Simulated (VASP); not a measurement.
Sn5S8, 13 atoms in the cell. The cell holds a slab with vacuum, 13 atoms: a = 7.400 Å, b = 7.400 Å, c = 13.900 Å, α = 90.00°, β = 90.00°, γ = 120.00°. The cell was built by a generator and needn't be a form met in nature.

* Program: VASP 6.6.1
* Task: single point
* Functional: PBEsol
* Potentials or basis: VASP PAW PBE potentials, release 64 (Sn_d, S)
* Cutoff: 520 eV
* k mesh: 2 × 2 × 1
* Occupations: fermi-dirac, width 0.05 eV
* Spin: no spin polarisation
* Dipole correction: no
* Further INCAR settings: ALGO = Fast; EDIFF = 1e-06; NBANDS = 71

Potentials or basis: VASP PAW PBE potentials, release 64 (Sn_d, S).

The run is started by

```sh
$ cat potpaw_PBE.64/Sn_d/POTCAR potpaw_PBE.64/S/POTCAR > POTCAR
$ mpirun -np 1 vasp_std > vasp.out
```

Hardware: 1 thread of Intel(R) Xeon(R) 6975P-C (Granite Rapids), on a shared host.

Estimate the wall time of this run.

It took 5.5 min on 1 thread of Intel(R) Xeon(R) 6975P-C (Granite Rapids) (shared host), peak memory 0.74 GiB. Counts: scf iterations 22, k points 4.
